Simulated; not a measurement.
Runs of the program on B. It takes space group P4/mmm (No. 123, tetragonal). The conventional cell has a = 2.346 Å, b = 2.346 Å, c = 1.586 Å, α = 90.00°, β = 90.00°, γ = 90.00°. B (site symmetry 4/mmm) has 2 B at 1.59 Å as nearest neighbours. The cell was built by a generator and needn't be a form met in nature.

| level | cutoff (eV) | gap on the mesh (eV) | pressure (GPa) | relaxed volume (Å³/atom) |
| --- | --- | --- | --- | --- |
| revPBE | 420 | none | 0.0 | 8.80 |
| PBE | 420 | none | 0.0 | 8.64 |
| r2SCAN | 500 | none | 0.0 | 8.82 |
| RPBE | 420 | none | 0.0 | 8.85 |
| BLYP | 420 | none | 0.0 | (b) |
| PBEsol | 420 | none | 0.0 | (a) |
| LDA | 420 | none | 0.0 | 8.18 |

Alike in all rows: task relaxation of cell and atoms; potentials or basis built-in PAW; no spin polarisation; cell relaxed; k mesh 11 × 11 × 16; smearing fermi-dirac 0.05 eV.

Problem. Fill in the values left out.

Solution. (a) 8.35; (b) 10.11.

Caveats: the plane-wave basis is chosen anew once the cell has moved, so the energies of steps on either side of that aren't comparable; the PAW data sets come from PBE, with cores solved anew for the run's functional, which leaves a small shift of forces and pressure (some runs); the volume moved by over 15 % (some runs).

A gap of «none» marks a metal or a gap under the smearing width.

Wall times: PBE cell relaxation, 0.85 s; revPBE cell relaxation, 0.9 s; RPBE cell relaxation, 1.3 s; LDA cell relaxation, 1.4 s; PBEsol cell relaxation, 1.4 s; r2SCAN cell relaxation, 1.5 s; BLYP cell relaxation, 2 s. They ran on 2 threads of AMD EPYC 9R45 (Zen 5). The times give a sense of scale, and aren't a controlled comparison. The hosts were shared, and the program was a development build.
